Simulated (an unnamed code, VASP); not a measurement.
## Two plane-wave programs on La3B2

INCAR

```
SYSTEM = La3B2
ALGO = Normal
EDIFF = 1E-7
EDIFFG = -0.04
ENCUT = 600
GGA = PE
IBRION = 2
ISIF = 3
ISMEAR = 0
LASPH = .TRUE.
LCHARG = .FALSE.
LREAL = .FALSE.
LWAVE = .FALSE.
NELM = 100
NSW = 90
PREC = Accurate
SIGMA = 0.1
```

Contents of KPOINTS:

```
k-points
0
G
  4 4 4
  0 0 0
```

The input POSCAR:

```
La3B2
1.0
    4.7594024600      0.0000000000      0.0000000000
    0.0000000000      4.7594024600      0.0000000000
    0.0000000000      0.0000000000      4.7594024600
La B
3 2
Direct
    0.0000000000      0.5000000000      0.5000000000
    0.5000000000      0.0000000000      0.5000000000
    0.5000000000      0.5000000000      0.0000000000
    0.5000000000      0.5000000000      0.5000000000
    0.0000000000      0.0000000000      0.0000000000
```

Input for the unnamed code:

```yaml
crystal:
  lattice:
    - [4.75940246, 0.0, 0.0]
    - [0.0, 4.75940246, 0.0]
    - [0.0, 0.0, 4.75940246]
  atoms:
    - { symbol: La, position: [0.0, 0.5, 0.5] }
    - { symbol: La, position: [0.5, 0.0, 0.5] }
    - { symbol: La, position: [0.5, 0.5, 0.0] }
    - { symbol: B, position: [0.5, 0.5, 0.5] }
    - { symbol: B, position: [0.0, 0.0, 0.0] }
basis:
  ecutwfc: 420
kpoints:
  mp_grid: { grid: [4, 4, 4] }
hamiltonian:
  xc: pbe
scf:
  occupations: { method: gaussian, width: 0.1 }
  lower_state_search: "off"
output:
  forces: true
  stress: true
  eigenvalues: true
relax:
  adjacent_minimum: "off"
  f_tol: 0.04
  max_steps: 70
  cell: { stress_tol: 0.4 }
```

Alike in both runs: task relaxation of cell and atoms; functional PBE; k mesh 4 × 4 × 4; occupations gaussian, width 0.1 eV; no spin polarisation.

|  | VASP | unnamed code |
| --- | --- | --- |
| version | VASP 6.6.1 | unnamed code |
| potentials or method | VASP PAW PBE potentials, release 64 (La, B) | scalar-relativistic, plane waves, PAW |
| plane-wave cutoff (eV) | 600 | 420 |
| valence electrons in the cell | 39 | 39 |

```csv
,VASP,unnamed code,unnamed code less VASP
"gap on the k mesh at the Fermi level, each at its own relaxed structure (eV)",none,none,-
relaxed volume (Å³/atom),27.37,27.37,+0.001
relaxed cell length with the largest relative difference (Å),5.153,5.153,+0.0001
energy change over the relaxation (meV/atom),-262,-261,+1.1
```

A gap of «none» marks a metal or a gap that the smearing closes.

Caveats: the volume moved by over 15 % (VASP). The runs have no spin-orbit coupling, so splittings on La are missing.

Cost of the runs:

- unnamed code: 10 s of wall time on 1 thread of an Intel Xeon Platinum 8375C (Ice Lake), started by `dft run input.yaml --threads 1 --pin off --max-ram 2048MiB --backend cpu --events-out ev --progress --plain --runs-dir out`.

Each time is that of a single run on a shared host, so it is rough. The unnamed code's time covers its whole relaxation, of 5 steps. The unnamed code was a development build.
